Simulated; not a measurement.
# Is this Cd2HgO3 structure stable?

The structure comes from a generated guess, relaxed at this level; another structure or a mixture of phases may lie lower.

These are results of DFT PBE, scalar-relativistic, plane waves, PAW, not measurements. Cutoff 420 eV, Γ-centred 12×12×4 mesh (6-atom cell), Gaussian smearing of 0.10 eV, no spin polarisation.

Space group C2/m (No. 12). a = 6.036 Å, b = 3.483 Å, c = 9.234 Å, α = 90.00°, β = 102.90°, γ = 90.00°
| atom | site | symmetry | x | y | z |
| --- | --- | --- | --- | --- | --- |
| Cd | 4i | m | 0.7174 | 0.5000 | 0.1489 |
| Hg | 2c | 2/m | 0.0000 | 0.0000 | 0.5000 |
| O | 4i | m | 0.9285 | 0.0000 | 0.2784 |
| O | 2b | 2/m | 0.0000 | 0.5000 | 0.0000 |

The zero of energy is the elements' standard structures at the same level (O₂ as a molecule); no fitted shifts are applied. The references include crystalline Hg.

Problem. These tests were run: energy against the elements; phonons at Γ. What do they show?

Solution.

| test | result |
| --- | --- |
| energy against the elements | −0.80 eV/atom |
| phonons at Γ | lowest optical mode 61 cm⁻¹ |

It fails none of these tests. Other phases of the system weren't compared here, so this isn't yet thermodynamic stability. Phonons away from Γ weren't computed.

Spin–orbit coupling, which can matter for Hg, is left out. The run for the phonons used a 12×12×4 k mesh and Fermi–Dirac smearing of 0.15 eV.

Wall time of the runs, where recorded: PBE single point (6 atoms), 1.4 s; PBE cell relaxation (6 atoms), 35 s; PBE phonon run, 3.6 min. They ran on 4 threads of Intel Xeon Platinum 8375C (Ice Lake). Launch command: `dft run input.yaml --threads 4 --pin off --max-ram 8192MiB --backend cpu --events-out ev --progress --plain --runs-dir out`. This isn't a like-for-like benchmark. The hosts were shared, and the program was a development build.
